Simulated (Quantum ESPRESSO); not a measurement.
PtS:

```
Pt S
1.0
     3.52876    0.00000    0.00000
    -1.76438    3.05600    0.00000
     0.00000    0.00000    3.44390
Pt S
1 1
Direct
  0.00000 0.00000 0.00000
  0.66667 0.33333 0.50000
```

The cell comes from a database or a generator and needn't be the stable form of this composition.

Base run:

| Quantity | Value |
| --- | --- |
| Program | Quantum ESPRESSO 7.5 |
| Functional | RPBE |
| Potentials or basis | PseudoDojo 0.4.1 SR LDA standard |
| Cutoff | 1034 eV |
| Density cutoff | 4136 eV |
| k mesh | 6 × 6 × 6 |
| Occupations | gaussian, width 0.05 eV |
| Spin | collinear spin, ferromagnetic start |
| Starting moments | [2.0, 0.0] μB |
| Hubbard terms | Pt d U = 6 eV |

Its results: band gap on the k mesh none (metal or under the smearing width); pressure -8.8 GPa; net moment 0.00 μB per cell.

Q: After a change of settings the same cell gave: band gap on the k mesh none (metal or under the smearing width); pressure -16.8 GPa; net moment 0.00 μB per cell. Which change was it?
A. functional from RPBE to LDA
B. functional from RPBE to PW91
C. functional from RPBE to revPBE
D. functional from RPBE to PBEsol

A: D.

PBEsol binds more tightly than RPBE, so the same cell stands under less pressure.

Caveats: the potentials were made for another functional, which shifts forces and pressure.

Runs at the PBE level aren't shown here.

Wall times with 2 atoms in the input: LDA+U single point, 21 s; revPBE+U single point, 24 s; RPBE+U single point, 24 s; PW91+U single point, 27 s; PBEsol+U single point, 28 s. They ran on 2 MPI ranks of Arm Neoverse V2. This isn't a like-for-like benchmark. The hosts were shared, so the times are rough.
